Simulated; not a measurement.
Trial structure of P₂O₅, not yet relaxed:

```yaml
crystal:
  lattice:
    - [5.56655, 0.00000, 0.00000]
    - [-2.78328, 4.82078, 0.00000]
    - [0.00000, 0.00000, 3.34987]
  atoms:
    - { symbol: P, position: [0.33333, 0.66667, 0.50000] }
    - { symbol: P, position: [0.66667, 0.33333, 0.50000] }
    - { symbol: O, position: [0.33333, 0.66667, 0.00000] }
    - { symbol: O, position: [0.00000, 0.50000, 0.50000] }
    - { symbol: O, position: [0.50000, 0.50000, 0.50000] }
    - { symbol: O, position: [0.50000, 0.00000, 0.50000] }
    - { symbol: O, position: [0.66667, 0.33333, 0.00000] }
```

All numbers below come from DFT PBE, scalar-relativistic, plane waves, PAW. Settings: cutoff 420 eV, Γ-centred mesh 6×6×6 on the computed 7-atom cell, Gaussian smearing of 0.10 eV; no spin polarisation.

Formation energies are uncorrected and refer to the elements' standard structures at the same level (O₂ as a molecule). The references include black phosphorus.

Task: What does a single point on this coarse mesh give?

Result: The pressure is -5.1 GPa (the mean over three directions, positive in compression), the largest force is 0.00 eV/Å (symmetry fixes the atoms), and the energy is −1.44 eV/atom against the elements. The shortest distance is 1.61 Å.

Task: Is it a good guess?

Result: A good one: relaxing gains under 0.03 eV/atom in 9 ionic steps and ends at −1.449 eV/atom on the finer mesh. The symmetry stays P6/mmm (No. 191). The volume per atom shrinks by 2.3 %, from 12.8 to 12.5 Å³. The shortest distance stays 1.61 Å (P–O). Conventional cell: a = 5.562 Å, c = 3.278 Å. Around P lie 5 O at 1.61–1.64 Å; O on a site of symmetry -6m2 is surrounded by 2 P at 1.64 Å; around O on a site of symmetry mmm lie 2 P at 1.61 Å.

The last run used a 6×6×8 mesh (in the run's order of axes) for its 7-atom cell and Gaussian smearing of 0.02 eV. The reference form of P is held partly by dispersion forces, which this level lacks. The relaxation can't lower the symmetry of the start, and the grade says only how near the guess is to its own end. Symmetry constrained the relaxation, so the result can be a saddle point.

Wall time of the runs with 7 atoms in the input, where recorded: PBE single point, 3.8 s; PBE cell relaxation (2 runs), 19 s each. They ran on one thread of Arm Neoverse V2. Launch command: `dft run input.yaml --threads 1 --pin off --max-ram 2048MiB --backend cpu --events-out ev --progress --plain --runs-dir out`. Each time covers all that its run computed. The hosts were shared, and the program was a development build.
